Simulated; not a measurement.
**Equation of state of manganese, fcc**

The calculation used DFT, LDA (PW92), plane waves (420 eV) with PAW, scalar-relativistic. (PAW data from PBE, frozen cores regenerated.)

The cell is scaled uniformly from the relaxed one, with fractional coordinates and shape fixed. Energies are extrapolated to zero smearing, pressures are those at the given smearing. Magnetic state: non-magnetic.

```
V (Å³/atom)  E − E₀ (meV/atom)  P (GPa)
      8.866              187.8    56.05
      9.269               76.9    33.23
      9.672               17.7    14.87
     10.075                0.0     0.07
     10.478               15.7   -11.85
     10.881               58.5   -21.46
     11.284              122.9   -29.18
```

(1) Fit a third-order Birch-Murnaghan equation.

Answers

(1) V₀ = 10.07 Å³/atom, B₀ = 331 GPa, B₀′ = 4.4.

Timing: 7 timed runs behind this needed 4.1 to 6 s of wall time each (median 4.6 s), on 2 threads (processor not recorded). The program was a development build.
